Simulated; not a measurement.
Input

```yaml
crystal:
  lattice:
    - [5.9761713753, 0.0, 0.0]
    - [0.0, 5.9761713753, 0.0]
    - [0.0, 0.0, 5.9761713753]
  atoms:
    - { symbol: Sb, position: [1.0, 1.0, 1.0] }
    - { symbol: Sb, position: [0.5, 0.5, 0.5] }
    - { symbol: Sb, position: [0.25, 1.0, 0.5] }
    - { symbol: Sb, position: [0.75, 1.0, 0.5] }
    - { symbol: Sb, position: [0.5, 0.25, 0.0] }
    - { symbol: Sb, position: [0.5, 0.75, 0.0] }
    - { symbol: Sb, position: [0.0, 0.5, 0.25] }
    - { symbol: Sb, position: [0.0, 0.5, 0.75] }
hamiltonian:
  xc: pbesol
  pseudopotentials:
    kind: paw
    paw:
      Sb: "pseudopotentials/Sb.paw"
basis:
  ecutwfc: 420
  fft_grid_basis: typed
kpoints:
  mp_grid: { grid: [6, 6, 6], shift: [0, 0, 0] }
magnetization:
  spin_polarized: false
scf:
  occupations: { method: fermi_dirac, width: 0.1 }
```

Output

```
Warning: the record states the generating functional pbe (its physics header spells it `PBE`), which answers neither for hamiltonian.xc's functional nor for the pbesol family's — results may be inconsistent (PPs are generated against a specific XC)
Engine: dft, aarch64-unknown-linux-gnu
Pseudopotentials: kind: paw
Pseudopotential: Sb, paw, valence charge 15, recommended cutoff 420 eV (normal) 
Functional definition: PBEsol
  exchange = pbesol_x
  correlation = pbesol_c
Crystal: 8 atoms, lattice volume = 213.437 Å³
Basis set: ecut = 420 eV, 4139 PW (Γ)
Bands: 68, of which v1, the nominal top of the filled ones, is band 60 counted from 1 (59 counted from 0)
Symmetry: 48 space group operations
Space group: Pm-3n (ITA 223), of the structure as read, at distance tolerance 6.0e-5 Å
k-points: 20 of 216
Non-local potential: Sb, projectors of the file, l = 0: 2, l = 1: 2, l = 2: 2, l = 3: 2
PAW form: soft (Blöchl's): semilocal exchange-correlation on the pseudo side does not see the compensation charge
PAW frozen core: Sb, regenerated for the run's functional, and the local potential with it (the file was generated under x = pbe(κ = 0.804, μ = 0.2195149727645171), c = pbe(β = 0.06672455060314922))
PAW one-centre angular grid: Sb, 590 points (default); XC on 64 Gauss nodes
Initial density: superposition of atomic densities (neutral atoms: chi_scale 0, normalization atom), corrected by the library's trained network
Initial wavefunctions: pseudopotential atomic-orbital guess
Functional: x = pbesol(κ = 0.804, μ = 0.12345679012345678), c = pbesol(β = 0.046)
SCF iter   1: F=—  HF=-51262.095003 eV  |F-HF|=—  |Δ(HF+E_count)|=         —  Δρ=2.26e-3  dr2=5.96e-3  ethr=1.77e-3  ⟨swp⟩=9.6  Hψ=12160  notcnv=0  defer=18
automatic band count: the SCF goes on with 76 bands, as 68 were too few: the levels above may hold too much charge
SCF iter   2: F=—  HF=-51262.087661 eV  |F-HF|=—  |Δ(HF+E_count)|=   7.34e-3  Δρ=1.75e-3  dr2=3.84e-3  ethr=4.97e-6  ⟨swp⟩=2.0  Hψ=2957  notcnv=0  defer=21
SCF iter   3: F=—  HF=-51262.086910 eV  |F-HF|=—  |Δ(HF+E_count)|=   7.51e-4  Δρ=8.23e-4  dr2=7.48e-4  ethr=3.20e-6  ⟨swp⟩=2.0  Hψ=2695  notcnv=0  defer=21
SCF iter   4: F=—  HF=-51262.086358 eV  |F-HF|=—  |Δ(HF+E_count)|=   5.52e-4  Δρ=4.40e-4  dr2=2.08e-4  ethr=6.24e-7  ⟨swp⟩=2.1  Hψ=2529  notcnv=0  defer=21
SCF iter   5: F=—  HF=-51262.086175 eV  |F-HF|=—  |Δ(HF+E_count)|=   1.83e-4  Δρ=3.86e-5  dr2=3.38e-6  ethr=1.73e-7  ⟨swp⟩=2.0  Hψ=2694  notcnv=0  defer=21
SCF iter   6: F=—  HF=-51262.086174 eV  |F-HF|=—  |Δ(HF+E_count)|=   7.52e-7  Δρ=2.78e-5  dr2=1.37e-6  ethr=2.82e-9  ⟨swp⟩=2.7  Hψ=2911  notcnv=0  defer=21
SCF iter   7: F=—  HF=-51262.086173 eV  |F-HF|=—  |Δ(HF+E_count)|=   5.79e-7  Δρ=1.55e-5  dr2=3.39e-7  ethr=1.14e-9  ⟨swp⟩=2.3  Hψ=2665  notcnv=0  defer=21
SCF iter   8: F=-51262.086173 eV  HF=-51262.086173 eV  |F-HF|=6.22e-8  |Δ(HF+E_count)|=   1.92e-7  Δρ=6.01e-6  dr2=5.17e-8  ethr=8.33e-11  ⟨swp⟩=3.0  Hψ=3175  notcnv=0
SCF 1 converged in 8 iterations: F = -51262.086173 eV  dr2 = 5.17e-8
SCF converged after 8 iterations
Free energy (F): -51262.086173 eV
Harris-Foulkes:  -51262.086173 eV  (|F-HF|=6.22e-8)
Internal energy: -51261.892278 eV  (E = F + TS)
E sigma→0 (E₀):  -51261.989226 eV
Entropy (-TS):   -0.193895 eV (-24.237 meV/atom)
Fermi energy:    11.708889 eV
--- Per-component energies (eV) ---
  E_band       = -1151.094321
  E_kinetic    = 1658.490121
  E_local      = -11477.855472  (includes V_loc(G=0)·N_el)
  E_nonlocal   = 2907.515072
  E_hartree    = 5237.763701
  E_xc         = -1102.039318
  E_vxc        = -775.422431  (∫ρ·V_xc dr)
  E_paw        = -35990.034412  (= ΣΔE_a)
  E_vpaw       = -3939.381669  (= ΣTr[D̂ρ^β])
  E_aug_tail   = -0.000014  (compensation charges beyond the density's cutoff)
  E_ewald      = -12498.386812
  E_core_change = 2.654856  (= ΣΔE_core)
  E_smearing   = -0.193895  (= −TS)
  E_closure    = -0.000000  (closes the sum)
  Σ components = -51262.086173   (vs F -51262.086173, Δ=0.00e0)
```

Command:

```sh
dft run input.yaml --threads 4 --pin off --max-ram 8192MiB --backend cpu --events-out ev --progress --plain --runs-dir out
```

On 4 threads of Arm Neoverse V1 (shared host) this took about 6.1 s of wall time and 23 s of CPU time, with 0.73 GiB at the peak.
